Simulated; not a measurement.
Suppose Zn4Te3O takes space group I-42m (No. 121), with Zn on 8i; Te on 2b and 4d; O on 2a. This trial cell of Zn4Te3O was written down by chemical analogy.

Computed with an electronic-structure code, DFT PBE, scalar-relativistic, plane waves, PAW. Cutoff 420 eV, Γ-centred mesh, Gaussian smearing, no spin polarisation.

Formation energies are uncorrected and refer to the elements' standard structures at the same level (O₂ as a molecule).

**Question.** Which cell and coordinates does it relax to?

**Answer.**

Space group I-42m (No. 121). a = 5.828 Å, b = 5.828 Å, c = 11.295 Å, α = 90.00°, β = 90.00°, γ = 90.00°
```csv
atom,site,symmetry,x,y,z
Zn,8i,..m,0.2990,0.2990,0.3930
Te,2b,-42m,0.5000,0.5000,0.0000
Te,4d,-4..,0.5000,0.0000,0.2500
O,2a,-42m,0.0000,0.0000,0.0000
```

Around Zn lie 1 O at 2.05 Å and 3 Te at 2.65–2.74 Å; Te on a site of symmetry -42m is surrounded by 4 Zn at 2.74 Å; around Te on a site of symmetry -4 lie 4 Zn at 2.65 Å; O is surrounded by 4 Zn at 2.05 Å. Another local minimum with the same sites may exist.

**Question.** Where does its energy lie, and is it a metal?

**Answer.** The energy over the elements is −0.589 eV/atom and the gap on the 10×10×10 mesh of the 8-atom cell is 0.31 eV. A negative formation energy is needed for stability but isn't enough: competing phases decide.

The last run used Gaussian smearing of 0.01 eV. Spin–orbit coupling, which can matter for Te, is left out. Kohn–Sham gaps at this level usually fall short of measured ones. The missing spin–orbit coupling can work the other way here. The reference form of Te is held partly by dispersion forces, which this level lacks. Small gaps are read on the mesh alone, and bands can cross between its points. Symmetry constrained the relaxation, so the result can be a saddle point.

Timing: of two of the runs behind this (PBE cell relaxation; inputs of 8 atoms), the shorter took 15 s of wall time and the longer 4 min, on one thread of Intel Xeon 6975P-C (Granite Rapids). Launch command: `dft run input.yaml --threads 1 --pin off --max-ram 2560MiB --backend cpu --events-out ev --progress --plain --runs-dir out`. The hosts were shared with other jobs. The program was a development build.
